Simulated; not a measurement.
**Structure optimisation: strontium, bcc**

Level of theory: DFT, revPBE, plane waves (420 eV) with PAW, scalar-relativistic. (PAW data from PBE, frozen cores regenerated.)

k-point mesh 9×9×9, Fermi-Dirac smearing 0.1 eV, no spin polarisation. Cell and atoms relax.

Starting structure:

```
Sr
1.0
    -2.41471    2.41471    2.41471
     2.41471   -2.41471    2.41471
     2.41471    2.41471   -2.41471
Sr
1
Direct
  0.00000 0.00000 0.00000
```

Problem. The pressure at the start is 0.1 GPa. By how much does the volume change?

Solution. From 56.32 to 57.07 Å³ per atom, 1.3 %. The final cell has a = 4.851 Å.

Problem. How much energy does the relaxation gain?

Solution. 0.3 meV per atom.

Time and hardware: the revPBE relaxation behind this took 1.6 s of wall time on 2 threads (processor not recorded). The program was a development build.
